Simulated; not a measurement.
Computed bands of a relaxed LaSi2 slab cut along (1 1 2).

Miller indices refer to the conventional cell of I4_1/amd (No. 141), a = 4.331 Å, b = 4.331 Å, c = 13.911 Å, α = 90.00°, β = 90.00°, γ = 90.00°.

The slab has 12 planes, was cut to end in Si at the top (+c) and Si at the bottom, and its atoms stand where a relaxation without spin-orbit coupling left them. Listed are levels within 1.2 eV of the Fermi level, the 22 nearest at most. Weights are Löwdin projections on the datasets' atomic orbitals, as shares of the full norm: they are low for levels that spill into the vacuum or into shells that a dataset lacks. Two planes next to each face count as outer, 4 of 12 in all, so a level spread evenly over the slab has a weight near 0.33.

```yaml
crystal:
  lattice:
    - [6.12528, 0.00000, 0.00000]
    - [0.00000, 7.59978, 0.00000]
    - [0.00000, 0.00000, 24.35962]
  atoms:
    - { symbol: Si, position: [0.99363, 0.30728, 0.30746] }
    - { symbol: Si, position: [0.25637, 0.80728, 0.30746] }
    - { symbol: La, position: [0.50032, 0.16569, 0.33087] }
    - { symbol: La, position: [0.74968, 0.66569, 0.33087] }
    - { symbol: Si, position: [0.25717, 0.51805, 0.34117] }
    - { symbol: Si, position: [0.99283, 0.01805, 0.34117] }
    - { symbol: Si, position: [0.48848, 0.46553, 0.42185] }
    - { symbol: Si, position: [0.76152, 0.96553, 0.42185] }
    - { symbol: La, position: [0.00183, 0.32477, 0.44307] }
    - { symbol: La, position: [0.24817, 0.82477, 0.44307] }
    - { symbol: Si, position: [0.74688, 0.68063, 0.46080] }
    - { symbol: Si, position: [0.50312, 0.18063, 0.46080] }
    - { symbol: Si, position: [0.00312, 0.63138, 0.53920] }
    - { symbol: Si, position: [0.24688, 0.13138, 0.53920] }
    - { symbol: La, position: [0.50183, 0.48723, 0.55693] }
    - { symbol: La, position: [0.74817, 0.98723, 0.55693] }
    - { symbol: Si, position: [0.26152, 0.84648, 0.57815] }
    - { symbol: Si, position: [0.98848, 0.34648, 0.57815] }
    - { symbol: Si, position: [0.49283, 0.79395, 0.65883] }
    - { symbol: Si, position: [0.75717, 0.29395, 0.65883] }
    - { symbol: La, position: [0.00032, 0.64631, 0.66913] }
    - { symbol: La, position: [0.24968, 0.14631, 0.66913] }
    - { symbol: Si, position: [0.75637, 0.00473, 0.69254] }
    - { symbol: Si, position: [0.49363, 0.50473, 0.69254] }
```

The calculation used DFT PBE, scalar-relativistic, plane waves, PAW.

Cutoff 420 eV; k points 6×5×1 on the computed 24-atom cell (Γ-centred); Gaussian smearing, width 0.10 eV; no spin polarisation. A dipole correction removes the field between periodic images along c.

Command
```bash
dft run input.yaml --threads 4 --pin off --max-ram 10240MiB --backend cpu --events-out ev --progress --plain --runs-dir out
```

15 min on 4 threads of Arm Neoverse V1, with other jobs on the host, peak memory 7.9 GiB

Levels at X (0.500, 0.000), in eV from the Fermi level, with weights (averaged over levels within 1.5 meV, which needn't be degenerate by symmetry):
| level | levels within 1.5 meV | outer two planes of both faces | f orbitals |
| --- | --- | --- | --- |
| -1.178 | 2 | 0.39 | 0.05 |
| -0.829 | 2 | 0.26 | 0.07 |
| -0.534 | 2 | 0.29 | 0.06 |
| -0.427 | 2 | 0.59 | 0.09 |
| -0.149 | 2 | 0.55 | 0.11 |
| -0.034 | 2 | 0.35 | 0.11 |
| 0.485 | 2 | 0.46 | 0.12 |
| 0.748 | 2 | 0.42 | 0.18 |
| 0.933 | 2 | 0.39 | 0.20 |
| 1.088 | 2 | 0.56 | 0.36 |

Levels at Γ (0.000, 0.000), in eV from the Fermi level, with weights (averaged over levels within 1.5 meV, which needn't be degenerate by symmetry):
```
 level  outer two planes of both faces  f orbitals
-1.164                            0.48        0.03
-0.555                            0.54        0.08
-0.363                            0.50        0.06
-0.348                            0.34        0.03
-0.319                            0.52        0.05
 0.067                            0.54        0.11
 0.285                            0.26        0.21
 0.366                            0.42        0.15
 0.382                            0.68        0.15
 0.480                            0.22        0.19
 0.729                            0.44        0.27
 0.760                            0.46        0.28
 0.928                            0.24        0.35
 0.982                            0.52        0.34
 1.124                            0.48        0.44
 1.134                            0.46        0.52
 1.153                            0.66        0.25
 1.184                            0.46        0.48
```

Levels at Y (0.000, 0.500), in eV from the Fermi level, with weights (averaged over levels within 1.5 meV, which needn't be degenerate by symmetry):
```json
{"level": "-1.070", "levels within 1.5 meV": "2", "outer two planes of both faces": "0.58", "f orbitals": "0.03"}
{"level": "-0.516", "levels within 1.5 meV": "2", "outer two planes of both faces": "0.48", "f orbitals": "0.07"}
{"level": "-0.410", "levels within 1.5 meV": "2", "outer two planes of both faces": "0.62", "f orbitals": "0.07"}
{"level": "0.511", "levels within 1.5 meV": "2", "outer two planes of both faces": "0.28", "f orbitals": "0.22"}
{"level": "0.761", "levels within 1.5 meV": "2", "outer two planes of both faces": "0.38", "f orbitals": "0.23"}
{"level": "1.058", "levels within 1.5 meV": "2", "outer two planes of both faces": "0.34", "f orbitals": "0.38"}
{"level": "1.139", "levels within 1.5 meV": "2", "outer two planes of both faces": "0.46", "f orbitals": "0.42"}
```

Levels at S (0.500, 0.500), in eV from the Fermi level, with weights (averaged over levels within 1.5 meV, which needn't be degenerate by symmetry):
```csv
level,levels within 1.5 meV,outer two planes of both faces,f orbitals
-0.754,2,0.54,0.07
-0.293,2,0.36,0.06
0.158,2,0.34,0.09
0.755,2,0.46,0.22
0.984,2,0.48,0.16
1.057,2,0.44,0.33
```

Bands cross the Fermi level. 3 of the listed levels have a weight of 0.6 or more on the outer planes; the nearest to the Fermi level is at 0.38 eV at Γ. The work function of the top face is 3.72 eV. In a slab this thin the states of the two faces can couple and split. Spin-orbit coupling is left out, which matters for the bands of heavy elements. Empty f levels come out too low without a Hubbard U and can form the conduction band's edge or flat bands above it.
